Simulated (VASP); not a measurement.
CdTe:

```
CELL_PARAMETERS angstrom
4.64109 0.00000 0.00000
-2.32054 4.01930 0.00000
0.00000 0.00000 7.57684
ATOMIC_POSITIONS crystal
Cd 0.33333 0.66667 0.00000
Cd 0.66667 0.33333 0.50000
Te 0.33333 0.66667 0.38500
Te 0.66667 0.33333 0.88500
```

The cell was built by a generator and needn't be a form met in nature.

* Program: VASP 6.6.1
* Task: relaxation of cell and atoms
* Functional: PBEsol
* Potentials or basis: VASP PAW PBE potentials, release 64 (Cd, Te)
* Cutoff: 600 eV
* k mesh: 9 × 9 × 4
* Occupations: gaussian, width 0.02 eV
* Spin: no spin polarisation

At the start: pressure -1.1 GPa; volume 35.33 Å³/atom.

Problem. How do energy, volume and symmetry change on relaxing?

Solution. Over 13 steps the energy falls by 8.7 meV/atom and the volume is 34.28 Å³/atom (-3.0 %); space group P6_3mc (No. 186, to 0.05 Å).

Step by step:
```
step  energy change (eV)  largest force (eV/Å)  pressure (GPa)  volume (Å³)
   1              0.0000                0.2464           -1.06       141.34
   2             -0.0274                0.1298            0.18       136.58
   3             -0.0274                0.1252            0.22       136.48
   4             -0.0303                0.0581            0.04       137.00
   5             -0.0307                0.0209           -0.03       137.27
   6             -0.0329                0.0208           -0.09       137.44
   7             -0.0343                0.0172           -0.19       137.72
   8             -0.0345                0.0018            0.14       136.62
   9             -0.0348                0.0069           -0.03       137.11
  10             -0.0348                0.0051           -0.01       137.04
  11             -0.0347                0.0049            0.02       137.03
  12             -0.0348                0.0050           -0.01       137.14
  13             -0.0348                0.0018           -0.01       137.12
```

Final structure:
```
Cd Te
1.0
     4.58653    0.00000    0.00000
    -2.29326    3.97205    0.00000
     0.00000    0.00000    7.52641
Cd Te
2 2
Direct
  0.33333 0.66667 0.00539
  0.66667 0.33333 0.50539
  0.33333 0.66667 0.37961
  0.66667 0.33333 0.87961
```

Caveat: the PAW data sets were made with another functional, which shifts forces and pressure a little.

Time and hardware: the PBEsol cell relaxation behind this (4 atoms in its input) took 9.7 min on one MPI rank of AMD EPYC 9R45 (Zen 5). The command was `mpirun -np 1 vasp_std > vasp.out`. The host was shared with other jobs, which can slow a run.
